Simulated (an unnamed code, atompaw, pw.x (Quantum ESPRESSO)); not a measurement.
**Equation-of-state test of one PAW (atompaw) potential (palladium (Pd))**

```
Element                 : palladium
Generator               : atompaw 4.2.0.5
Type                    : PAW
Functional              : PBE
Relativity              : scalar-relativistic
Frozen core             : [Kr]
Valence charge          : 10
Reference configuration : 4d10 5s0 5p0
Partial waves           : 5s (bound, empty): rc 2.85 bohr; 5s channel at 0.05 Ry: rc 3.00 bohr; 5p (bound, empty): rc 3.00 bohr; 5p channel at 2.7 Ry: rc 3.00 bohr; 4d (bound): rc 3.00 bohr; 4d channel at 0.85 Ry: rc 1.30 bohr
Local potential         : bessel scheme, radius 3.00 bohr
Core correction         : smooth core density matched at 1.55 bohr
Augmentation charge     : sinc compensation charge, radius 2.30 bohr; PAW radius 3.00 bohr; waves and projectors: custom polynom gramschmidtortho
```

Crystal test: sc Pd in pw.x 7.5, no spin, 13³ k-points, Fermi–Dirac smearing 0.01 Ry, cutoffs 40/400 Ry. The lattice is a test structure that the element need not adopt, and mesh and smearing are coarse.

pw.x input:

```
&control
  calculation='scf', prefix='x', pseudo_dir='./', outdir='./tmp', tstress=.true., disk_io='none'
/
&system
  ibrav=0, nat=1, ntyp=1, ecutwfc=40, ecutrho=400, nbnd=12,
  occupations='smearing', smearing='fd', degauss=0.01
/
&electrons
  conv_thr=1e-09, mixing_beta=0.4, electron_maxstep=70
/
ATOMIC_SPECIES
Pd 1.0 Pd.UPF
CELL_PARAMETERS angstrom
  2.61797213 0.00000000 0.00000000
  0.00000000 2.61797213 0.00000000
  0.00000000 0.00000000 2.61797213
ATOMIC_POSITIONS crystal
Pd 0.0000 0.0000 0.0000
K_POINTS automatic
13 13 13 0 0 0
```

```bash
pw.x < Pd.scf.in > Pd.scf.out
```

Problem. How does the run end?

Solution. It converges; the pressure is 9.09 GPa against -0.36 GPa from all-electron LAPW. The largest radius (3.00 bohr) exceeds half the bond length (2.47 bohr), so the spheres overlap, which is one possible source of error among others. This is a poor potential for the solid. The log shows:

```
     number of Kohn-Sham states=           12
     kinetic-energy cutoff     =      40.0000  Ry
     charge density cutoff     =     400.0000  Ry
     scf convergence threshold =      1.0E-09
     Exchange-correlation= SLA PW PBX PBC
     number of k points=    84  Fermi-Dirac smearing, width (Ry)=  0.0100
     iteration #  1     ecut=    40.00 Ry     beta= 0.40
     total energy              =    -331.02256432 Ry
     estimated scf accuracy    <       0.27369184 Ry
     iteration #  2     ecut=    40.00 Ry     beta= 0.40
     total energy              =    -331.08205254 Ry
     estimated scf accuracy    <       0.00054428 Ry
     iteration #  3     ecut=    40.00 Ry     beta= 0.40
     c_bands:  1 eigenvalues not converged
     c_bands:  1 eigenvalues not converged
     total energy              =    -331.08373179 Ry
     estimated scf accuracy    <       0.00060261 Ry
     iteration #  4     ecut=    40.00 Ry     beta= 0.40
     total energy              =    -331.08385622 Ry
     estimated scf accuracy    <       0.00087181 Ry
     [... 2 iterations left out ...]
     iteration #  7     ecut=    40.00 Ry     beta= 0.40
     total energy              =    -331.08393653 Ry
     estimated scf accuracy    <       0.00000010 Ry
     iteration #  8     ecut=    40.00 Ry     beta= 0.40
     total energy              =    -331.08393663 Ry
     estimated scf accuracy    <       0.00000004 Ry
     iteration #  9     ecut=    40.00 Ry     beta= 0.40
     total energy              =    -331.08393667 Ry
     estimated scf accuracy    <       0.00000005 Ry
     iteration # 10     ecut=    40.00 Ry     beta= 0.40
     the Fermi energy is    10.7658 ev
!    total energy              =    -331.08393669 Ry
     estimated scf accuracy    <          6.1E-10 Ry
     smearing contrib. (-TS)   =      -0.00584679 Ry
     convergence has been achieved in  10 iterations
          total   stress  (Ry/bohr**3)                   (kbar)     P=       90.91
     Message from routine punch:
     Nothing written, as per user request (disk_io='none')
```

Time and hardware: one of the runs behind this, made with atompaw, took 2 min of wall time on one thread (processor not recorded). Launch command: `atompaw < Pd.input > Pd.log`.
